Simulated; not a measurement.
# Ta5N5 slab: levels of theory

The task, for Ta5N5 slab: compare levels of theory; the runs are relaxing the atoms and single point.

Method: DFT PBE, scalar-relativistic, plane waves, PAW, and further levels as typed in the inputs.

### 1 The structure to begin with

Symmetry: P4/mmm, No. 123, tetragonal system. Conventional cell: a = 3.069 Å, b = 3.069 Å, c = 24.680 Å, α = 90.00°, β = 90.00°, γ = 90.00°. Around Ta (site symmetry 4mm) lie 5 N at 2.17 Å. Around N (site symmetry 4mm) lie 5 Ta at 2.17 Å. Around Ta (site symmetry 4mm) lie 6 N at 2.17 Å. N (site symmetry 4mm) has 6 Ta at 2.17 Å as nearest neighbours. Ta (site symmetry 4/mmm) is surrounded by 6 N at 2.17 Å. Around N (site symmetry 4/mmm) lie 6 Ta at 2.17 Å.

As a file:

```cif
data_structure
_symmetry_space_group_name_H-M 'P 1'
_symmetry_Int_Tables_number 1
_cell_length_a 3.0688
_cell_length_b 3.0688
_cell_length_c 24.6800
_cell_angle_alpha 90.000
_cell_angle_beta 90.000
_cell_angle_gamma 90.000
_cell_volume 232.43
loop_
_atom_site_label
_atom_site_type_symbol
_atom_site_fract_x
_atom_site_fract_y
_atom_site_fract_z
_atom_site_occupancy
Ta1 Ta 0.00000 0.00000 0.32415 1
N1 N 0.50000 0.50000 0.32415 1
Ta2 Ta 0.50000 0.50000 0.41207 1
N2 N 0.00000 0.00000 0.41207 1
Ta3 Ta 0.00000 0.00000 0.50000 1
N3 N 0.50000 0.50000 0.50000 1
Ta4 Ta 0.50000 0.50000 0.58793 1
N4 N 0.00000 0.00000 0.58793 1
Ta5 Ta 0.00000 0.00000 0.67585 1
N5 N 0.50000 0.50000 0.67585 1
```

### 2 Relaxing the atoms: Ta5N5 slab, no spin

Input file input.yaml:

```yaml
crystal:
  lattice:
    - [3.0688434303, 0.0, 0.0]
    - [0.0, 3.0688434303, 0.0]
    - [0.0, 0.0, 24.68]
  atoms:
    - { symbol: Ta, position: [0.0, 0.0, 0.3241491086] }
    - { symbol: "N", position: [0.5, 0.5, 0.3241491086] }
    - { symbol: Ta, position: [0.5, 0.5, 0.4120745543] }
    - { symbol: "N", position: [0.0, 0.0, 0.4120745543] }
    - { symbol: Ta, position: [0.0, 0.0, 0.5] }
    - { symbol: "N", position: [0.5, 0.5, 0.5] }
    - { symbol: Ta, position: [0.5, 0.5, 0.5879254457] }
    - { symbol: "N", position: [0.0, 0.0, 0.5879254457] }
    - { symbol: Ta, position: [0.0, 0.0, 0.6758508914] }
    - { symbol: "N", position: [0.5, 0.5, 0.6758508914] }
scf:
  occupations: { method: gaussian, width: 0.05 }
output:
  forces: true
  stress: false
  write_density: true
  write_potential: true
  elf: true
  volumetric_format: npy
kpoints:
  mp_grid: { grid: [12, 12, 1] }
efield:
  axis: 3
  dipole_correction: true
hamiltonian:
  xc: pbe
relax:
  f_tol: 0.02
  max_steps: 120
```

Launch:

```console
dft run input.yaml --threads 4 --pin off --max-ram 11776MiB --backend cpu --events-out ev --progress --plain --runs-dir out
```

Output, shortened:

```text
Warning: RAYON_NUM_THREADS=4 ignored (pool sized by the plan → 4); use --threads N
[...]
Pseudopotentials: kind: paw
Pseudopotential: Ta, paw, valence charge 13, recommended cutoff 420 eV (normal), Ta.paw
Pseudopotential: N, paw, valence charge 5, recommended cutoff 420 eV (normal), N.paw
Functional definition: PBE
[...]
Crystal: 10 atoms, lattice volume = 232.431 Å³
Basis set: ecut = 420 eV, 4571 PW (Γ), exchange–correlation on 48×48×360 points (8 copies of the dense FFT grid, shifted against one another)
Bands: 55, of which v1, the nominal top of the filled ones, is band 45 counted from 1 (44 counted from 0)
Symmetry: 8 space group operations
k-points: 28 of 144
[...]
SCF iter   1: F=—  HF=-51587.630974 eV  |F-HF|=—  |Δ(HF+E_count)|=         —  Δρ=6.75e-3  dr2=8.73e-1  ethr=1.77e-3  p=0.000 e·Å  D=9.15e-14 V/Å  ΔV_dip=-0.00 eV  dr2_dipole=2.50e-7  V_vac-E_F(+/−)=3.60/3.60 eV  ⟨swp⟩=9.1  Hψ=7590  notcnv=0  defer=5
[...]
relax step   1: F+E_penalty+E_count = -51587.57972184 eV  Δ(F+E_penalty+E_count) = +0.000e0 eV  max|allowed force component| = 1.949e0 eV/Å  Δτ_max = 0.0000 Å  (6 SCF iters, dr2 threshold 1.00e-5 eV, accepted)
[...]
relax step   5: F+E_penalty+E_count = -51588.37551256 eV  Δ(F+E_penalty+E_count) = -1.168e-3 eV  max|allowed force component| = 7.689e-3 eV/Å  Δτ_max = 0.0091 Å  (6 SCF iters, dr2 threshold 4.86e-7 eV, accepted)
[...]
relax step   6: F+E_penalty+E_count = -51588.37551263 eV  Δ(F+E_penalty+E_count) = -7.379e-8 eV  max|allowed force component| = 7.718e-3 eV/Å  Δτ_max = 0.0000 Å  (3 SCF iters, accepted)
NSCF: frozen V_eff on 28 k-points
[...]
WARN: The output density's exchange-correlation potential varies sharply where the density is thin. Do not read a vacuum level from v_tot or v_xc, or from such a field of the output density. On a cell that repeats whose density bears no net charge and no dipole along the vacuum's axis use [...]
SCF converged after 3 iterations
Free energy (F): -51588.375513 eV
[...]
E sigma→0 (E₀):  -51588.372103 eV
Entropy (-TS):   -0.006819 eV (-0.682 meV/atom)
Fermi energy:    8.090779 eV
Dipole field:    D = 0.000000 V/Å  (p = 0.000000 e·Å, saw-weighted, corrected)
Work function:   Φ+ = 3.2520 eV   Φ− = 3.2520 eV
Levels:          The Fermi level and band energies are counted from a zero that moves with the ramp; work functions are not
[...]
--- Forces (eV/Å), atoms counted from 1 ---
  atom   1  Ta    -0.00000000     0.00000000    -0.00111511
  atom   2  N     -0.00000000     0.00000000    -0.00059111
  atom   3  Ta    -0.00000000     0.00000000    -0.00448077
  atom   4  N     -0.00000000     0.00000000    -0.00771541
  atom   5  Ta     0.00000000     0.00000000    -0.00000452
  atom   6  N      0.00000000     0.00000000     0.00000056
  atom   7  Ta     0.00000000     0.00000000     0.00447791
  atom   8  N      0.00000000     0.00000000     0.00771838
[...]
--- Band table (eV; the first three rows and the last of 28) ---
[...]
--- Relaxed structure (6 steps of the walk, 6 accepted, 0 SCFs on fresh bases) ---
  F+E_penalty+E_count = -51588.37551263 eV   max|allowed force component| = 7.718e-3 eV/Å
  atoms:
    - { symbol: Ta, position: [6.324781032859724e-35, 0.0, 0.32467161971746106] }
    - { symbol: N, position: [0.5, 0.5, 0.3105257788732065] }
    - { symbol: Ta, position: [0.5, 0.5, 0.40611391547286896] }
    - { symbol: N, position: [1.2306356893393726e-34, 0.0, 0.4104838450585255] }
    - { symbol: Ta, position: [3.3830224129249686e-35, 0.0, 0.5000000065910054] }
    - { symbol: N, position: [0.5, 0.5, 0.5000000045457564] }
    - { symbol: Ta, position: [0.5, 0.5, 0.5938860989433027] }
    - { symbol: N, position: [-7.795660342827102e-35, 0.0, 0.5895161426203276] }
    - { symbol: Ta, position: [-1.3090825858709662e-34, 0.0, 0.675328370374248] }
    - { symbol: N, position: [0.5, 0.5, 0.6894742178032983] }
```

Run time: 70 s. Hardware: 4 threads of Intel Xeon at 2.70GHz, shared host; peak memory 0.82 GiB.

Step by step:

```csv
step,energy from step 1 (eV/cell),largest force component (eV/Å)
1,0.0000,1.9493
2,-0.6543,0.8638
3,-0.7453,0.8464
4,-0.7946,0.0882
5,-0.7958,0.0077
6,-0.7958,0.0077
```

Step 1 is the start.

The cell repeats along c, and a dipole correction in the vacuum removes the field between the copies.

Density in a lattice plane of the grid's cell (edges 3.07 and 24.68 Å, at 0.000 of the third edge), which holds Ta and N.

Ten even steps from '0' (0.00 e/Å³) to '9' (3.97 e/Å³):
```
000000
000000
000000
000000
000000
840004
740004
841014
110001
791019
110001
841014
740004
840004
000000
000000
000000
000000
000000
000000
```
Columns run along the first of these edges and rows up along the second, over one cell in 6 and 20 even steps from the bottom left corner. Atoms in the plane (fractional): Ta at (0.00, 0.32), N at (0.00, 0.41), Ta at (0.00, 0.50), N at (1.00, 0.59), Ta at (1.00, 0.68).

ELF in the same plane.

Ten even steps from '0' (0.00) to '9' (0.76):
```
000000
000000
000000
000000
001010
981218
872427
395259
442224
083238
442224
395259
872427
981218
001010
000000
000000
000000
000000
000000
```
Columns run along the first of these edges and rows up along the second, over one cell in 6 and 20 even steps from the bottom left corner. Atoms in the plane (fractional): Ta at (0.00, 0.32), N at (0.00, 0.41), Ta at (0.00, 0.50), N at (1.00, 0.59), Ta at (1.00, 0.68).

Both are smooth fields of the valence electrons: close to the nuclei they are not physical.

Outside the cores ELF peaks at 0.84 beside N, off the lines to its neighbours, 0.7 Å from N; 0.81 in the shell around N, 0.6 Å from N.

### 3 Single point: LDA

It takes the final geometry of step 2.

Input file input.yaml:

```yaml
crystal:
  lattice:
    - [3.0688434303, 0.0, 0.0]
    - [0.0, 3.0688434303, 0.0]
    - [0.0, 0.0, 24.68]
  atoms:
    - { symbol: Ta, position: [0.0, 0.0, 0.3246716197] }
    - { symbol: "N", position: [0.5, 0.5, 0.3105257789] }
    - { symbol: Ta, position: [0.5, 0.5, 0.4061139155] }
    - { symbol: "N", position: [0.0, 0.0, 0.4104838451] }
    - { symbol: Ta, position: [0.0, 0.0, 0.5000000066] }
    - { symbol: "N", position: [0.5, 0.5, 0.5000000045] }
    - { symbol: Ta, position: [0.5, 0.5, 0.5938860989] }
    - { symbol: "N", position: [0.0, 0.0, 0.5895161426] }
    - { symbol: Ta, position: [0.0, 0.0, 0.6753283704] }
    - { symbol: "N", position: [0.5, 0.5, 0.6894742178] }
scf:
  occupations: { method: gaussian, width: 0.05 }
output: {}
kpoints:
  mp_grid: { grid: [12, 12, 1] }
efield:
  axis: 3
  dipole_correction: true
hamiltonian:
  xc: lda
```

Launch:

```console
dft run input.yaml --threads 4 --pin off --max-ram 11776MiB --backend cpu --events-out ev --progress --plain --runs-dir out
```

Output, shortened:

```text
Warning: RAYON_NUM_THREADS=4 ignored (pool sized by the plan → 4); use --threads N
[...]
Pseudopotentials: kind: paw
Pseudopotential: Ta, paw, valence charge 13, recommended cutoff 420 eV (normal), Ta.paw
Pseudopotential: N, paw, valence charge 5, recommended cutoff 420 eV (normal), N.paw
Functional definition: SPW92
[...]
Crystal: 10 atoms, lattice volume = 232.431 Å³
Basis set: ecut = 420 eV, 4571 PW (Γ)
Bands: 55, of which v1, the nominal top of the filled ones, is band 45 counted from 1 (44 counted from 0)
Symmetry: 8 space group operations
k-points: 28 of 144
[...]
SCF iter   1: F=—  HF=-50291.632009 eV  |F-HF|=—  |Δ(HF+E_count)|=         —  Δρ=1.14e-2  dr2=7.88e-1  ethr=1.77e-3  p=-0.000 e·Å  D=-4.56e-9 V/Å  ΔV_dip=0.00 eV  dr2_dipole=2.78e-9  V_vac-E_F(+/−)=3.35/3.35 eV  ⟨swp⟩=9.1  Hψ=7726  notcnv=0  defer=17
[...]
SCF iter   9: F=-50291.536162 eV  HF=-50291.536162 eV  |F-HF|=8.74e-9  |Δ(HF+E_count)|=   1.50e-7  Δρ=2.70e-6  dr2=2.94e-8  ethr=1.11e-10  p=0.000 e·Å  D=1.39e-7 V/Å  ΔV_dip=-0.00 eV  dr2_dipole=8.56e-12  V_vac-E_F(+/−)=3.68/3.68 eV  ⟨swp⟩=3.8  Hψ=3873  notcnv=0
[...]
SCF converged after 9 iterations
Free energy (F): -50291.536162 eV
[...]
E sigma→0 (E₀):  -50291.532668 eV
Entropy (-TS):   -0.006988 eV (-0.699 meV/atom)
Fermi energy:    7.675838 eV
Dipole field:    D = 0.000004 V/Å  (p = 0.000005 e·Å, saw-weighted, corrected)
Work function:   Φ+ = 3.6777 eV   Φ− = 3.6778 eV
Levels:          The Fermi level and band energies are counted from a zero that moves with the ramp; work functions are not
[...]
```

Run time: 11 s. Hardware: 4 threads of Intel Xeon at 2.70GHz, shared host; peak memory 0.67 GiB.

### 4 Single point: r2SCAN

It takes the final geometry of step 2.

Edit input.yaml of step 3 so:

```diff
@@ -25,2 +25,2 @@
 hamiltonian:
-  xc: lda
+  xc: r2scan
```

Launch:

```console
dft run input.yaml --threads 4 --pin off --max-ram 11776MiB --backend cpu --events-out ev --progress --plain --runs-dir out
```

Output, shortened:

```text
Warning: RAYON_NUM_THREADS=4 ignored (pool sized by the plan → 4); use --threads N
[...]
Pseudopotentials: kind: paw
Pseudopotential: Ta, paw, valence charge 13, recommended cutoff 500 eV (meta_gga), Ta.paw
Pseudopotential: N, paw, valence charge 5, recommended cutoff 500 eV (meta_gga), N.paw
Functional definition: r2SCAN
[...]
Crystal: 10 atoms, lattice volume = 232.431 Å³
Basis set: ecut = 500 eV, 5961 PW (Γ), exchange–correlation on 96×96×720 points (64 copies of the dense FFT grid, shifted against one another)
Bands: 55, of which v1, the nominal top of the filled ones, is band 45 counted from 1 (44 counted from 0)
Symmetry: 8 space group operations
k-points: 28 of 144
[...]
SCF iter   1: F=—  HF=-51653.613639 eV  |F-HF|=—  |Δ(HF+E_count)|=         —  Δρ=7.72e-3  dr2=4.50e-1  dr2_τ=5.94e-1  ethr=1.77e-3  p=-0.000 e·Å  D=-4.56e-9 V/Å  ΔV_dip=0.00 eV  dr2_dipole=1.62e-9  V_vac-E_F(+/−)=2.90/2.90 eV  ⟨swp⟩=9.9  Hψ=8055  notcnv=0  defer=16
[...]
SCF iter   9: F=-51653.913572 eV  HF=-51653.913572 eV  |F-HF|=1.01e-8  |Δ(HF+E_count)|=   1.90e-7  Δρ=2.49e-6  dr2=2.07e-8  dr2_τ=2.22e-9  ethr=1.11e-10  p=0.000 e·Å  D=1.06e-7 V/Å  ΔV_dip=-0.00 eV  dr2_dipole=4.53e-13  V_vac-E_F(+/−)=3.11/3.11 eV  ⟨swp⟩=4.0  Hψ=3875  notcnv=0
[...]
SCF converged after 9 iterations
Free energy (F): -51653.913572 eV
[...]
E sigma→0 (E₀):  -51653.911030 eV
Entropy (-TS):   -0.005084 eV (-0.508 meV/atom)
Fermi energy:    8.187574 eV
Dipole field:    D = 0.000001 V/Å  (p = 0.000001 e·Å, saw-weighted, corrected)
Work function:   Φ+ = 3.1138 eV   Φ− = 3.1139 eV
Levels:          The Fermi level and band energies are counted from a zero that moves with the ramp; work functions are not
[...]
```

Run time: 18 s. Hardware: 4 threads of Intel Xeon at 2.70GHz, shared host; peak memory 1.1 GiB.

### 5 Results

```
step   level  energy (eV)  gap on the mesh (eV)  time
   2     PBE   -51588.372                  0.00  70 s
   3     LDA   -50291.533                   n/a  11 s
   4  r2SCAN   -51653.911                   n/a  18 s
```

Totals of different systems or levels have different zeros; only balanced differences at one level mean anything.

In words: The runs treat Ta without spin-orbit coupling.
